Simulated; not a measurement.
Level of theory: DFT PBE, scalar-relativistic, plane waves, PAW. All cells share a 420 eV cutoff and Γ-centred k meshes spaced about 0.3 Å⁻¹ or finer (0.25 for metals, 2π included). No spin polarisation in the final relaxations.

Each of these unrelaxed guesses is relaxed in cell and atoms within its symmetry. A guess keeps its type if space group and coordination stay and the shape of the cell changes little (axis ratios within about 15 %, angles within 6°); the volume may change.

1. Y2AlGe4

```cif
data_structure
_symmetry_space_group_name_H-M 'P-4m2'
_symmetry_Int_Tables_number 115
_cell_length_a 3.9558
_cell_length_b 3.9558
_cell_length_c 9.2003
_cell_angle_alpha 90.000
_cell_angle_beta 90.000
_cell_angle_gamma 90.000
_cell_volume 143.97
loop_
_atom_site_label
_atom_site_type_symbol
_atom_site_symmetry_multiplicity
_atom_site_Wyckoff_symbol
_atom_site_fract_x
_atom_site_fract_y
_atom_site_fract_z
_atom_site_occupancy
Y1 Y 2 g 0.50000 0.00000 0.75108 1
Al1 Al 1 b 0.50000 0.50000 0.00000 1
Ge1 Ge 2 g 0.50000 0.00000 0.14664 1
Ge2 Ge 1 c 0.50000 0.50000 0.50000 1
Ge3 Ge 1 d 0.00000 0.00000 0.50000 1
```

2. PdCl4

```cif
data_structure
_symmetry_space_group_name_H-M 'Cmmm'
_symmetry_Int_Tables_number 65
_cell_length_a 6.0020
_cell_length_b 10.2985
_cell_length_c 10.0070
_cell_angle_alpha 90.000
_cell_angle_beta 90.000
_cell_angle_gamma 90.000
_cell_volume 618.55
loop_
_atom_site_label
_atom_site_type_symbol
_atom_site_symmetry_multiplicity
_atom_site_Wyckoff_symbol
_atom_site_fract_x
_atom_site_fract_y
_atom_site_fract_z
_atom_site_occupancy
Pd1 Pd 4 f 0.25000 0.25000 0.50000 1
Cl1 Cl 16 r 0.80116 0.85943 0.63691 1
```

**Question.** Which guesses survive the relaxation?

**Answer.** Guess 1 keeps its type.

| guess | kept | start group | end group | V start (Å³/atom) | V end | b/a and c/a, end over start | nearest neighbours start | nearest neighbours end |
| --- | --- | --- | --- | --- | --- | --- | --- | --- |
| 1 | yes | P-4m2 | P-4m2 | 20.6 | 22.1 | 1.00, 1.05 | Al 4, Ge 2/8, Y 10 | Al 4, Ge 2/8, Y 10 |
| 2 | no | Cmmm | Pmmm | 30.9 | 44.2 | - | Cl 1, Pd 4 | Cl 1, Pd 4 |

Neighbours count within 15 % of an atom's shortest distance; end groups are read at 0.02 Å (0.05 Å in metals).

No dispersion correction is applied, so the spacing and binding between layers, chains or molecules are poorly described (PdCl4 Pmmm). With atoms moved at random, Y2AlGe4 P-4m2 and PdCl4 Pmmm came back.

In counts of neighbours, a slash parts the counts of unlike sites.

Run times: 4 of the runs behind this (PBE cell relaxation; inputs of 5 to 10 atoms) needed 35 s to 2.8 min of wall time each, on one thread of Arm Neoverse V2. Launch command: `dft run input.yaml --threads 1 --pin off --max-ram 2560MiB --backend cpu --events-out ev --progress --plain --runs-dir out`. The hosts were shared, and the program was a development build.
